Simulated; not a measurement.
These are results of DFT PBE, scalar-relativistic, plane waves, PAW, not measurements. All cells share a 420 eV cutoff and Γ-centred k meshes spaced at most about 0.3 Å⁻¹ (about 0.25 or finer for metals, 2π included). Collinear spin in cells that started with moments and kept them past the coarse steps, no spin elsewhere.

Temperature and zero-point effects are left out. All come from trial cells, and lower structures may exist.

Problem. Order these relaxed structures of TiReS3 by energy, lowest first, with the energy over the lowest of them.
A.

```
Ti Re S
1.0
     4.68733    0.00000    0.00000
     0.00000    4.68733    0.00000
     0.00000    0.00000    4.68733
Ti Re S
1 1 3
Direct
  0.50000 0.50000 0.50000
  0.00000 0.00000 0.00000
  0.00000 0.50000 0.50000
  0.50000 0.50000 0.00000
  0.50000 0.00000 0.50000
```

B.

```
Ti Re S
1.0
     3.27035   -3.33356    0.00000
     3.27035    3.33356    0.00000
     0.00000    0.00000    4.55528
Ti Re S
1 1 3
Direct
  0.50000 0.50000 0.00000
  0.00000 0.00000 0.50000
  0.00000 0.00000 0.00000
  0.00000 0.50000 0.50000
  0.50000 0.00000 0.50000
```

Solution. B (0 meV/atom), A (252 meV/atom). Forms: B Cmmm, moments up to 1.9 μB; A cubic perovskite type, Pm-3m, moments up to 4.2 μB. Counting S atoms around Re and Ti (those within 1.25 times the shortest such distance or 1.15 times the sum of covalent radii; the shortest distance is added where it is long for a bond): B has Ti 12 from 3.3 Å, Re 6; A has Ti 6, Re 12 from 3.3 Å. Even the lowest lies +0.32 eV/atom against the elements.

These runs have no spin–orbit coupling, which can matter for Re. Another magnetic order may lie lower. Cells relaxed within their symmetry can be saddle points. Some structure types and database cells were kept out of the candidates from the start, so a known form may be missing.

Timing: of two of the runs behind this (PBE cell relaxation; inputs of 5 atoms), the shorter needed 46 s of wall time and the longer 5.4 min, on one thread of Arm Neoverse V2. Launch command: `dft run input.yaml --threads 1 --pin off --max-ram 2560MiB --backend cpu --events-out ev --progress --plain --runs-dir out`. The hosts were shared with other jobs. The program was a development build.
